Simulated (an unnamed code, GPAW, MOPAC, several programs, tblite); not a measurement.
## CdBrI (Janus 2H monolayer) from semi-empirical methods to plane-wave DFT

CdBrI (Janus 2H monolayer), relaxed with r2SCAN in the unnamed code, was computed with several methods. The sheet's in-plane cell has a = 4.031 Å, b = 4.031 Å (γ = 120.0°), and its outermost atoms lie 3.61 Å apart along the normal. Cd is surrounded by 3 Br at 2.87 Å and 3 I at 3.02 Å; Br is surrounded by 3 Cd at 2.87 Å; I is surrounded by 3 Cd at 3.02 Å. Values at 0 K without nuclear motion; spin polarisation is off, and the phase may be a hypothetical one.

```cif
data_structure
_symmetry_space_group_name_H-M 'P 1'
_symmetry_Int_Tables_number 1
_cell_length_a 4.0305
_cell_length_b 4.0305
_cell_length_c 30.7901
_cell_angle_alpha 90.000
_cell_angle_beta 90.000
_cell_angle_gamma 120.000
_cell_volume 433.18
loop_
_atom_site_label
_atom_site_type_symbol
_atom_site_fract_x
_atom_site_fract_y
_atom_site_fract_z
_atom_site_occupancy
Cd1 Cd 0.33333 0.66667 0.29499 1
Br1 Br 0.66667 0.33333 0.34950 1
I1 I 0.66667 0.33333 0.23242 1
```
Periodic in the plane only; c spans the vacuum.

Gaps and times are for a single point on this cell. Times are rough, from shared hosts (Arm Neoverse V2), and each method has its own mesh and cell size. PM6 (MOPAC), PM7 (MOPAC), GFN1-xTB (tblite), GFN2-xTB (tblite) treat a cluster of cells at its zone centre, which samples few k points: where these miss a band edge, the gap comes out too large for that reason alone. Gaps from k meshes are read at a limited set of points (mesh, symmetry points, PBE's band edges), so each method's own least gap may be somewhat smaller. xTB and the PM methods were fitted mostly to molecules, and can miss a solid's gap by electronvolts. Minimal bases can be far off for gaps. GLLB-SC's gap includes the derivative discontinuity. d marks a direct gap, i an indirect one (no mark: not told apart), a dash a value that wasn't computed or didn't pass its checks.

```json
{"method": "PM6 (MOPAC)", "kind": "semi-empirical", "gap (eV)": "4.03", "atoms computed": "27"}
{"method": "GFN1-xTB (tblite)", "kind": "tight binding", "gap (eV)": "2.78", "atoms computed": "27"}
{"method": "GFN2-xTB (tblite)", "kind": "tight binding", "gap (eV)": "3.65", "atoms computed": "27"}
{"method": "PM7 (MOPAC)", "kind": "semi-empirical", "gap (eV)": "6.21", "atoms computed": "27"}
{"method": "light PBE (260 eV and a coarse mesh)", "kind": "light plane-wave", "gap (eV)": "1.82 d", "atoms computed": "3", "processor time": "4.7 s"}
{"method": "PBE/single zeta (GPAW)", "kind": "small basis", "gap (eV)": "1.92 d", "atoms computed": "3"}
{"method": "PBE", "kind": "semilocal", "gap (eV)": "1.81 d", "atoms computed": "3", "processor time": "22 s"}
{"method": "r2SCAN", "kind": "semilocal", "gap (eV)": "2.28 d", "atoms computed": "3", "processor time": "57 s"}
{"method": "GLLB-SC (GPAW)", "kind": "model potential", "gap (eV)": "3.06", "atoms computed": "3"}
```

Against r2SCAN (2.28 eV) and with closed or daggered gaps left aside, the nearest gap at the points sampled is that of PBE/single zeta (GPAW) (-0.36 eV) and the farthest that of PM7 (MOPAC) (+3.93 eV). r2SCAN is only a yardstick of convenience: semilocal gaps usually lie below measured ones, which GLLB-SC and hybrids aim to mend.

No spin-orbit coupling is included; it can move band edges with weight on the heavy atoms by tenths of an eV.
